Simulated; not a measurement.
## Notes on YGe2Ru2

```
CELL_PARAMETERS angstrom
0.00000 4.23071 0.00000
4.23071 0.00000 0.00000
2.11536 2.11536 -4.85463
ATOMIC_POSITIONS crystal
Y 0.00000 0.00000 0.00000
Ru 0.75000 0.25000 0.50000
Ru 0.25000 0.75000 0.50000
Ge 0.37500 0.37500 0.25000
Ge 0.62500 0.62500 0.75000
```

Single point with PBE, no spin polarisation. Cutoff 420 eV, PAW datasets, 9×9×9 Γ-centred k mesh, fermi-dirac filling (width 0.0492 eV).

(1) What do density and ELF say about some of the short contacts?

(2) Metal or insulator?

(3) What does the stress say?

(4) Which atom feels the largest force, and which way?

Origin: a known structure type with other elements, at an estimated volume, so it need not be a known compound.

## Answers

(1) Ge–Ge at 2.43 Å: least valence density 0.47 e/Å³ and ELF 0.64 there. Ru–Ge at 2.44 Å: least valence density 0.51 e/Å³ and ELF 0.40 there. Y–Ru at 3.22 Å: least valence density 0.15 e/Å³ and ELF 0.15 there. These are pseudo-fields; inside the PAW spheres they differ from the all-electron ones.

(2) It is a metal, with about 3 states/eV a cell as the mean within 0.25 eV of the Fermi level, mostly Ru d (58 %) and Y d (22 %).

(3) The pressure is 3.7 GPa (compression positive), so with the atoms held at these fractions the cell would first expand; the forces are large, so a full relaxation may end otherwise. The principal stresses 2.5, 2.5, 6.2 GPa differ, so its shape would change too.

(4) The largest is on Ge4 (and as large on other atoms): 0.83 eV/Å, components (0.00, 0.00, -0.83). It makes 180° with the line to a nearest neighbour, Ge5 at 2.43 Å, pointing away from it.

The run behind this (5 atoms in its input) took 56 s of wall time on one thread (processor not recorded). The program was a development build.
